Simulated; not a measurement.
Level of theory: DFT PBE, scalar-relativistic, plane waves, PAW. All cells share a 420 eV cutoff and Γ-centred k meshes spaced at most about 0.3 Å⁻¹ (about 0.25 or finer for metals, 2π included). No spin polarisation.

Temperature and zero-point effects are left out.

Two relaxed structures of TiW3N4:

A.

```xyz
8
Lattice="3.0582 0.0000 0.0000 0.0000 3.0582 0.0000 0.0000 0.0000 8.6655" Properties=species:S:1:pos:R:3 pbc="T T T"
Ti    0.0000    0.0000    0.0000
W     1.5291    1.5291    2.0751
W     0.0000    0.0000    4.3328
W     1.5291    1.5291    6.5904
N     0.0000    0.0000    2.1739
N     1.5291    1.5291    4.3328
N     0.0000    0.0000    6.4916
N     1.5291    1.5291    0.0000
```

B.

```xyz
8
Lattice="2.8702 0.0000 0.0000 -1.4351 2.4857 0.0000 0.0000 0.0000 11.4116" Properties=species:S:1:pos:R:3 pbc="T T T"
Ti    0.0000    0.0000    5.7058
W     0.0000    0.0000    0.0000
W     0.0000    0.0000    2.8962
W     0.0000    0.0000    8.5154
N     1.4351    0.8286    9.9438
N     1.4351    0.8286    1.4678
N     1.4351    0.8286    4.2672
N     1.4351    0.8286    7.1444
```

Problem. Which would you expect to be lower, and how large is the difference?

Solution. B is lower, by 297 meV/atom. A has Ti and W ordered on rock salt sites, space group P4/mmm (No. 123), 10.1 Å³/atom and no gap on its mesh; B has Ti and W ordered on tungsten carbide sites, space group P-6m2 (No. 187), 10.2 Å³/atom and no gap. In A, Ti has 6 N at 2.16–2.17 Å and 8 W at 3.00 Å; W on a site of symmetry 4mm is surrounded by 6 N at 2.08–2.26 Å and 4 Ti at 3.00 Å; around N on a site of symmetry 4mm lie 5 W at 2.16 Å and 1 Ti at 2.17 Å; 3 more sites not described. In B, around Ti lie 6 N at 2.19 Å, 2 W at 2.81 Å and 6 Ti at 2.87 Å; W on a site of symmetry -6m2 has 6 N at 2.21 Å and 8 W at 2.87–2.90 Å; N on its first site has 6 W at 2.19–2.21 Å; 2 more sites not described. Both come from invented guesses. The lowest form computed isn't among them: it has Ti and W ordered on tungsten carbide sites, space group P-6m2 (No. 187), 10.1 Å³/atom and lies 54 meV/atom below the best shown.

Spin–orbit coupling, which can matter for W, is left out. Cells relaxed within their symmetry can be saddle points. Some candidate types were left out of the draw beforehand, so a known form may be missing.
